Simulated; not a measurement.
This input for YbS (zincblende structure) was spoiled on purpose:

```yaml
crystal:
  lattice:
    - [0.0, 3.0997482405, 3.0997482405]
    - [3.0997482405, 0.0, 3.0997482405]
    - [3.0997482405, 3.0997482405, 0.0]
  atoms:
    - { symbol: Yb, position: [0.0, 0.0, 0.0] }
    - { symbol: S, position: [0.25, 0.25, 0.25] }
basis:
  ecutwfc: 500
  ecutrho_ratio: 4
kpoints:
  mp_grid: { grid: [10, 10, 10] }
hamiltonian:
  xc: scan0x
scf:
  occupations: { method: gaussian, width: 0.05 }
  max_iter: 75
output:
  forces: true
  stress: true
```

Launched as:
```sh
dft run input.yaml --threads 2 --pin off --max-ram 2662MiB --backend cpu --events-out ev --progress --plain --runs-dir out
```

Task: What is wrong with it?

Result: An unknown functional. Against the sound input: hamiltonian.xc: "r2scan" → "scan0x" (the cap on iterations is only a precaution).

What the program printed:

```
Error: YAML parse error: error: line 15 column 7: hamiltonian.xc: unknown variant `scan0x`, expected one of `lda`, `lda-pw`, `pw92`, `pbe`, `pbesol`, `rpbe`, `revpbe`, `blyp`, `pbe0`, `revpbe0`, `b3lyp`, `b3lyp5`, `hse06`, `wpbeh`, `hiss`, `lc_wpbe`, `cam_b3lyp`, `hf`, `r2scan`, `r2scanh`, `r2scan0`, `r2scan50`
  --> <input>:15:7
   |
```

The input was refused before any iteration. Cost: 0.02 s on 2 threads of Arm Neoverse V1 (shared host), peak memory 0.021 GiB. The run before the change (r²SCAN, 500 eV, 10×10×10 mesh) gave:

```tsv
run	P (GPa)	gap on the mesh (eV)	cell moment (μB)	largest force component (eV/Å)
sound	0.0	0.42	–	0.000
```

This is a trial structure; measured cells of the compound in the Crystallography Open Database are in space group Fm-3m (rock salt).
